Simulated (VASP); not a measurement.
The system is PrS2.

```
CELL_PARAMETERS angstrom
0.00000 3.23563 3.23563
3.23563 0.00000 3.23563
3.23563 3.23563 0.00000
ATOMIC_POSITIONS crystal
Pr 0.00000 0.00000 0.00000
S 0.25000 0.25000 0.25000
S 0.75000 0.75000 0.75000
```

The cell comes from a database or a generator and needn't be the stable form of this composition.

Base run:

| Property | Result |
| --- | --- |
| Program | VASP 6.6.1 |
| Functional | LDA |
| Potentials or basis | VASP PAW PBE potentials, release 64 (Pr, S) |
| Cutoff | 520 eV |
| k mesh | 5 × 5 × 5 |
| Occupations | gaussian, width 0.05 eV |
| Spin | collinear spin, ferromagnetic start |
| Starting moments | [2.0, 0.0, 0.0] μB |
| Hubbard terms | Pr f U = 4 eV |

Its results: band gap on the k mesh none (metal or under the smearing width); pressure 0.7 GPa; net moment 1.41 μB per cell; site moments Pr +1.75; S -0.14 μB.

Question: The run is repeated on the same cell with these changes: functional from LDA to PBE; hubbard terms from Pr f U = 4 eV to Pr f U = 5 eV. What comes out?

Answer: Band gap on the k mesh none (metal or under the smearing width); pressure 7.4 GPa; net moment 1.47 μB per cell; site moments Pr +1.83; S -0.17 μB.

Several settings changed at once, so the effect can't be laid on one alone.

Caveats: the magnetic or orbital state may not be the lowest; spin-orbit coupling is left out, which moves the levels of the heavy elements; the PAW data sets were made with another functional, which shifts forces and pressure a little (some runs).

Not every run made on this cell is shown here.

Wall-clock times with 3 atoms in the input: LDA+U single point, 97 s; PBE+U single point, 2.8 min. They ran on one MPI rank of Intel Xeon Platinum 8559C (Emerald Rapids). Launch command: `mpirun -np 1 vasp_std > vasp.out`. The times give a sense of scale, and aren't a controlled comparison. The hosts were shared, so the times are rough.
